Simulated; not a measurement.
The calculation used DFT PBE, scalar-relativistic, plane waves, PAW. Settings: cutoff 420 eV, Γ-centred meshes spaced at most about 0.3 Å⁻¹, and about 0.25 Å⁻¹ or finer for metals (2π included), Gaussian smearing. No spin polarisation.

These are static total energies at zero pressure.

Compare these two cells of Sn3PbSe4, each relaxed at this level.

A.

```
Sn Pb Se
1.0
     4.31490    0.00000    0.00000
     0.00000    4.31490    0.00000
     0.00000    0.00000   12.20765
Sn Pb Se
3 1 4
Direct
  0.00000 0.00000 0.74865
  0.00000 0.00000 0.25135
  0.50000 0.50000 0.50000
  0.50000 0.50000 0.00000
  0.00000 0.00000 0.00000
  0.50000 0.50000 0.25386
  0.00000 0.00000 0.50000
  0.50000 0.50000 0.74614
```

B.

```
Sn Pb Se
1.0
     6.10365    0.00000    0.00000
     0.00000    6.10365    0.00000
     0.00000    0.00000    6.10365
Sn Pb Se
3 1 4
Cartesian
  3.0518 0.0000 0.0000
  0.0000 0.0000 3.0518
  0.0000 3.0518 0.0000
  3.0518 3.0518 3.0518
  0.0000 3.0518 3.0518
  3.0518 3.0518 0.0000
  0.0000 0.0000 0.0000
  3.0518 0.0000 3.0518
```

Task: Which placement of the atoms is lower in energy, and by how much?

Result: They are level within the accuracy (under 1 meV/atom apart). The two share one framework of sites and differ in which element sits where. A has Sn and Pb ordered on rock salt sites, space group P4/mmm (No. 123), 28.4 Å³/atom and a gap of 0.13 eV on its mesh; B has Sn and Pb ordered on rock salt sites, space group Pm-3m (No. 221), 28.4 Å³/atom and no gap. Counting Se atoms around Pb and Sn (those within 1.25 times the shortest such distance or 1.15 times the sum of covalent radii), A and B both have Sn 6, Pb 6. Both come from invented guesses.

For metals, differences of a few meV/atom aren't resolved. These runs have no spin–orbit coupling, which can matter for Pb. Kohn–Sham gaps at this level usually fall short of measured ones. The missing spin–orbit coupling can work the other way here. The zero gap of Pm-3m may come from the functional, which often closes small gaps. Cells relaxed within their symmetry can be saddle points.
